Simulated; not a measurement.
**As started on a F site in rocksalt NaF, 64 atoms, charge −1**

All numbers come from an electronic-structure code (PAW, plane waves, no spin–orbit coupling) at the single k point (¼, ¼, ¼) without its symmetry partners. The atoms were relaxed with PBEsol in a fixed cell; other functionals are single points on those atoms unless said otherwise. The valence top and gap of the host come from its small cell on a dense mesh, with the band extrema sought between the mesh points, lined up by the mean potential, PBEsol gap 6.20 eV, HSE06 gap 8.50 eV. The charge correction uses an assumed dielectric constant of 5.1.

Relaxed structure:

```cif
data_structure
_symmetry_space_group_name_H-M 'P 1'
_symmetry_Int_Tables_number 1
_cell_length_a 9.2600
_cell_length_b 9.2600
_cell_length_c 9.2600
_cell_angle_alpha 90.000
_cell_angle_beta 90.000
_cell_angle_gamma 90.000
_cell_volume 794.02
loop_
_atom_site_label
_atom_site_type_symbol
_atom_site_fract_x
_atom_site_fract_y
_atom_site_fract_z
_atom_site_occupancy
F1 F 0.25041 0.00022 0.00038 1
F2 F 0.25033 0.00061 0.50034 1
F3 F 0.25047 0.50017 0.00046 1
F4 F 0.75041 0.00008 0.00034 1
F5 F 0.75043 0.00021 0.50033 1
F6 F 0.75047 0.50001 0.00035 1
F7 F 0.75054 0.50019 0.50046 1
F8 F 0.99996 0.24952 0.99896 1
F9 F 0.99228 0.24207 0.50057 1
F10 F 0.99925 0.75118 0.00039 1
F11 F 0.98479 0.76589 0.50037 1
F12 F 0.50153 0.24883 0.00032 1
F13 F 0.51595 0.23467 0.50030 1
F14 F 0.50092 0.75057 0.00175 1
F15 F 0.50869 0.75861 0.50001 1
F16 F 0.99934 0.00017 0.24926 1
F17 F 0.99983 0.00163 0.75091 1
F18 F 0.98498 0.50002 0.23481 1
F19 F 0.99214 0.49987 0.75875 1
F20 F 0.50099 0.99869 0.24974 1
F21 F 0.50142 0.00012 0.75134 1
F22 F 0.50892 0.49999 0.24198 1
F23 F 0.51595 0.49977 0.76603 1
F24 F 0.25051 0.23481 0.23491 1
F25 F 0.25036 0.24211 0.75859 1
F26 F 0.25042 0.75856 0.24210 1
F27 F 0.25020 0.76584 0.76600 1
F28 F 0.75047 0.24895 0.24930 1
F29 F 0.75179 0.24941 0.75088 1
F30 F 0.74909 0.75064 0.24971 1
F31 F 0.75038 0.75115 0.75145 1
As1 As 0.25063 0.50089 0.50046 1
Na1 Na 0.00035 0.00028 0.00008 1
Na2 Na 0.99552 0.00299 0.50011 1
Na3 Na 0.99552 0.50048 0.99776 1
Na4 Na 0.97618 0.50618 0.49443 1
Na5 Na 0.50047 0.99963 0.00052 1
Na6 Na 0.50528 0.99756 0.50060 1
Na7 Na 0.50534 0.49984 0.00302 1
Na8 Na 0.52495 0.49312 0.50583 1
Na9 Na 0.25070 0.24526 0.99778 1
Na10 Na 0.25685 0.22634 0.49444 1
Na11 Na 0.25016 0.75499 0.00300 1
Na12 Na 0.24379 0.77500 0.50640 1
Na13 Na 0.75076 0.25000 0.00005 1
Na14 Na 0.75315 0.24522 0.50014 1
Na15 Na 0.75003 0.75013 0.00055 1
Na16 Na 0.74770 0.75499 0.50060 1
Na17 Na 0.25021 0.99770 0.24553 1
Na18 Na 0.25063 0.00287 0.75524 1
Na19 Na 0.24419 0.49352 0.22615 1
Na20 Na 0.25640 0.50574 0.77475 1
Na21 Na 0.75011 0.99968 0.25024 1
Na22 Na 0.75064 0.00021 0.75044 1
Na23 Na 0.74795 0.49993 0.24548 1
Na24 Na 0.75302 0.50040 0.75518 1
Na25 Na 0.00391 0.25356 0.25265 1
Na26 Na 0.00399 0.25378 0.74673 1
Na27 Na 0.00269 0.74654 0.25398 1
Na28 Na 0.00400 0.74779 0.74680 1
Na29 Na 0.49708 0.25214 0.25361 1
Na30 Na 0.49839 0.25357 0.74697 1
Na31 Na 0.49658 0.74623 0.25417 1
Na32 Na 0.49649 0.74613 0.74766 1
```

Chemical potentials μ are those of reference phases of the elements at zero temperature by the same functional (the usual solids, diamond for C, grey Sn, and the molecules H2, N2, O2, F2, Cl2, Br2 and S8).

```tsv
functional	E(defect) − E(host) − Σ nμ + q·E_VBM (eV)	monopole (eV)	alignment (eV)	formation energy at E_F = VBM (eV)	moment (μB)	wall time, shared host
PBEsol	14.24	0.43	-0.06	14.61	1.0	13 s on NVIDIA H100 (relaxation)
HSE06	15.96	0.43	-0.06	16.33	1.0	33 s on NVIDIA H100
```

(1) How does the monopole term follow by hand for this cubic cell?

HSE06 one-electron levels near the gap (the ten most localised at most), from the host's valence top, not corrected for the charge's images:

| level (eV) | spin | filling | atoms sharing it | element of the atom with most weight |
| --- | --- | --- | --- | --- |
| 4.88 | up | 1.00 | 2.4 | As |
| 5.69 | up | 1.00 | 2.6 | As |
| 5.70 | up | 1.00 | 2.6 | As |
| 5.97 | down | 1.00 | 2.7 | As |
| 5.97 | down | 1.00 | 2.7 | As |
| 7.60 | down | 0.00 | 3.0 | As |

PBEsol tends to spread a hole over several anions where a hybrid would trap it on one, and single points on PBEsol atoms lack that distortion.

All elements are taken at their own reference at once; growth conditions shift these energies, within the limits that competing phases set.

One k point and a cell of this size can leave errors of several tenths of an eV in such numbers.

## Answers

(1) q²·α·e²/(4πε₀)/(2εL) with the Madelung constant α = 2.837 and e²/4πε₀ = 14.40 eV·Å: 1 × 2.837 × 14.40 / (2 × 5.1 × 9.260) = 0.43 eV.
